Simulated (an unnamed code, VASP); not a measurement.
## Two plane-wave programs on MoS2

```
Mo S
1.0
     3.18388    0.00000    0.00000
    -1.59194    2.75732    0.00000
     0.00000    0.00000   30.57252
Mo S
1 2
Direct
  0.33333 0.66667 0.29438
  0.66667 0.33333 0.34516
  0.66667 0.33333 0.24360
```

Alike in both runs: task single point; functional PBE; k mesh 9 × 9 × 1; no spin polarisation.

|  | VASP | unnamed code |
| --- | --- | --- |
| version | VASP 6.6.1 | unnamed code |
| potentials or method | VASP PAW PBE potentials, release 64 (Mo_sv, S) | plane waves, PAW |
| plane-wave cutoff (eV) | 520 | 420 |
| occupations | gaussian, width 0.01 eV | fixed |
| valence electrons in the cell | 26 | 26 |

```csv
,VASP,unnamed code,unnamed code less VASP
gap on the k mesh at the Fermi level (eV),1.61,1.59,-0.012
```

PBE gaps usually lie below the measured ones, often by a third to a half.

Cost of the runs:

- unnamed code: 20 s of wall time on 4 threads of an Arm Neoverse V1, started by `dft run input.yaml --threads 4 --pin off --max-ram 5529MiB --backend cpu --events-out ev --progress --plain --runs-dir out`.

Each run was timed once on a host shared with other jobs, which can slow it. A time includes anything else that the run computed. The unnamed code was a development build. These times show the scale of the cost.
